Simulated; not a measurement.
**FeP and its competing phases**

Level of theory: DFT PBE, scalar-relativistic, plane waves, PAW. All cells share a 420 eV cutoff and Γ-centred k meshes spaced about 0.3 Å⁻¹ or finer (0.25 for metals, 2π included). Spin is collinear in cells that carry moments; the others ran without spin or lost their moments.

Energies over the elements count from the elements' standard structures at the same level, with no fitted energy shifts. The references include black phosphorus.

All energies are static (0 K, no zero-point motion). A magnetic state wasn't ruled out in cells without spin, among them C2/m. The reference form of P is held partly by dispersion forces, which this level lacks. The magnetic state reached may not be the lowest.

The competitors are the elements and 5 reference phases of this chemical system (from databases or known types: Fe2P, Fe3P, FeP, FeP2, FeP4), relaxed at the same level; other known phases may be missing.

The candidate was reached from: a relaxed cell, shaken at random and relaxed again.

```cif
data_structure
_symmetry_space_group_name_H-M 'P 1'
_symmetry_Int_Tables_number 1
_cell_length_a 8.8628
_cell_length_b 8.8628
_cell_length_c 5.1025
_cell_angle_alpha 90.708
_cell_angle_beta 90.708
_cell_angle_gamma 20.423
_cell_volume 139.85
loop_
_atom_site_label
_atom_site_type_symbol
_atom_site_fract_x
_atom_site_fract_y
_atom_site_fract_z
_atom_site_occupancy
Fe1 Fe 0.65225 0.65225 0.49475 1
Fe2 Fe 0.00000 0.00000 0.50000 1
Fe3 Fe 0.34775 0.34775 0.50525 1
Fe4 Fe 0.68411 0.68411 0.99765 1
Fe5 Fe 0.00000 0.00000 0.00000 1
Fe6 Fe 0.31589 0.31589 0.00235 1
P1 P 0.56137 0.56137 0.78039 1
P2 P 0.88898 0.88898 0.79806 1
P3 P 0.22566 0.22566 0.69338 1
P4 P 0.11102 0.11102 0.20194 1
P5 P 0.43863 0.43863 0.21961 1
P6 P 0.77434 0.77434 0.30662 1
```

Q: Is it stable, and against what?

A: Not the lowest form: another structure of the same formula lies lower. Its formation energy is -0.490 eV/atom. The lowest competing phase at this composition is this:

```
phase    space group  source  share of atoms  ΔE_f (eV/atom)
  FeP  Pnma (No. 62)     COD          1.0000          -0.633
```

The candidate lies 143 meV/atom above this phase. The candidate matches no cell in the subsets of the Crystallography Open Database and the Materials Project at hand. It is metastable at best. Phonons aren't part of this comparison.
